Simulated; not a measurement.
## MgTe: pressure against volume scale

Periodic Kohn-Sham DFT of a crystal at fixed atoms, scaled to volume_scale times the given cell; pressure positive in compression, energy less spherical unpolarised free atoms, largest_vzz the field gradient of largest size among the nuclei. The results are calculated, by an electronic-structure code.

The cell before it is scaled or strained (space group Fm-3m, No. 225):
```
MgTe
1.0
      0.0000     2.9879     2.9879
      2.9879     0.0000     2.9879
      2.9879     2.9879     0.0000
Mg Te
1 1
Direct
  0.00000 0.00000 0.00000
  0.50000 0.50000 0.50000
```

Settings of every row: method frozen-core PAW; functional PBE; relativity scalar; k mesh 11x11x11; filling fermi-dirac; smearing width 0.08 eV; wave cutoff 420 eV; paw set soft_2.

Atom start moment: 0 on all atoms.

Limits: no spin-orbit coupling on heavy atoms; the cell comes from a prototype or a list of computed structures and needn't be the stable phase.

```csv
row,volume scale,V (Å³/atom),pressure (GPa)
1,0.9405,25.087,3.204
2,0.98,26.141,0.956
3,1,26.674,?
4,1.02,27.208,-0.891
5,1.06,28.275,-2.388
```

Question: what pressure should row 3 give?

Worked fit of pressure. Take u = (V_r/V)^(2/3) − 1 with V_r = 26.674 Å³ an atom, which is twice the finite (Eulerian) strain; such expansions in the strain, on which the Birch-Murnaghan equation of state is built, carry the rest volume and the bulk modulus. The shown rows have u = 0.04174, 0.01355, -0.01313, -0.03811. Least squares give pressure = −0.0153 + 69.334 × u + 186.27 × u² GPa; a straight line predicts inner rows, each left out in turn, worse (root mean square 0.19 against 0.0055 GPa). The rows lie off it by 0.001, -0.002, 0.003, -0.001. The pressure vanishes at u = 0.0002, or V = 26.67 Å³ an atom, and there the bulk modulus at fixed shape and fractions is B = −V dP/dV = (2/3)(1 + u) dP/du = 46.3 GPa. The withheld row has u = 0, so the fit gives −0.0153 + 69.334 × (0) + 186.27 × (0)² = -0.015 GPa.

The calculation gave -0.015 GPa. The fit meets it to the printed digit.

Time and hardware: 5 timed runs behind this (inputs of 2 atoms) needed 2.4 to 11 s of wall time each (median 2.5 s), on one thread (processor not recorded). The program was a development build.
